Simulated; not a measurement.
# Structure search for HoAs

The calculation used DFT PBE, scalar-relativistic, plane waves, PAW, and for the lanthanide a 4f-in-core norm-conserving potential. All cells share a 690 eV cutoff and Γ-centred k meshes spaced at most about 0.3 Å⁻¹ (about 0.25 or finer for metals, 2π included). No spin polarisation.

Formation energies are uncorrected and refer to the elements' standard structures at the same level.

Temperature and zero-point effects are left out. Larger cells and other orderings weren't all tried, so the list isn't exhaustive. For metals, differences of a few meV/atom aren't resolved. The reference form of As is held partly by dispersion forces, which this level lacks.

Invented guesses were relaxed alike, and ends that match in structure were merged. ΔE counts from the first row. Coordination counts As atoms around Ho (those within 1.25 times the shortest such distance or 1.15 times the sum of covalent radii, 1.27 where that leaves under three; a plus sign parts nearer from farther groups). The ends were matched against large subsets of the Crystallography Open Database and the Materials Project, so a missing match doesn't prove that a structure is unreported.

| # | reached from | type and space group | atoms | Å³/atom | coordination | ΔE (meV/atom) | gap on mesh (eV) | in databases |
| --- | --- | --- | --- | --- | --- | --- | --- | --- |
| 1 | ZrP type (Fm-3m) | rock salt, Fm-3m (No. 225) | 2 | 24.2 | Ho 6 | 0 | 0.00 | matches a COD cell |
| 2 | LiPt type (P-6m2) | tungsten carbide, P-6m2 (No. 187) | 2 | 25.1 | Ho 6 | 305 | 0.00 | no match |
| 3 | TaNb type (Cmmm) | Cmmm (No. 65) | 2 | 23.1 | Ho 4+4 | 419 | 0.00 | no match |
| 4 | DyTl type (Pm-3m) | caesium chloride, Pm-3m (No. 221) | 2 | 22.4 | Ho 8 | 493 | 0.00 | no match |
| 5 | VRu type (P4/mmm) | tetragonally distorted caesium chloride, P4/mmm (No. 123) | 2 | 22.0 | Ho 8 | 501 | 0.00 | no match |
| 6 | LiIn type (Fd-3m) | NaTl (B32), Fd-3m (No. 227) | 4 | 22.0 | Ho 4+6 | 1234 | 0.00 | no match |
| 7 | random cell | P4/mmm (No. 123) | 2 | 28.1 | Ho 2 | 1721 | 0.00 | no match |

The lowest: Space group Fm-3m (No. 225), cubic, a = 5.787 Å. Ho has 6 As at 2.89 Å; As is surrounded by 6 Ho at 2.89 Å. Its energy over the elements is −1.55 eV/atom. It is a structure that the Crystallography Open Database (COD) lists.

```xyz
2
Lattice="0.0000 2.8936 2.8936 2.8936 0.0000 2.8936 2.8936 2.8936 0.0000" Properties=species:S:1:pos:R:3 pbc="T T T"
Ho    2.8936    2.8936    2.8936
As    0.0000    0.0000    0.0000
```

The second: Space group P-6m2 (No. 187), hexagonal, a = 3.990 Å, c = 3.639 Å. Ho is surrounded by 6 As at 2.94 Å; around As lie 6 Ho at 2.94 Å. Counting As atoms around Ho, the first and the second both have Ho 6. Cells relaxed within their symmetry can be saddle points.

```cif
data_structure
_symmetry_space_group_name_H-M 'P 1'
_symmetry_Int_Tables_number 1
_cell_length_a 3.9899
_cell_length_b 3.9899
_cell_length_c 3.6394
_cell_angle_alpha 90.000
_cell_angle_beta 90.000
_cell_angle_gamma 120.000
_cell_volume 50.17
loop_
_atom_site_label
_atom_site_type_symbol
_atom_site_fract_x
_atom_site_fract_y
_atom_site_fract_z
_atom_site_occupancy
Ho1 Ho 0.00000 0.00000 0.50000 1
As1 As 0.66667 0.33333 0.00000 1
```

Some types were kept out of the candidates beforehand, so the set may lack a known form.

The lanthanide is trivalent by construction, without f bands, f moments or other valences. The reference runs of the other elements, and any phases without the lanthanide, used 420 eV, which shifts energies against them by under 10 meV/atom. The lanthanide's reference is the lowest of its hcp, dhcp and fcc cells.
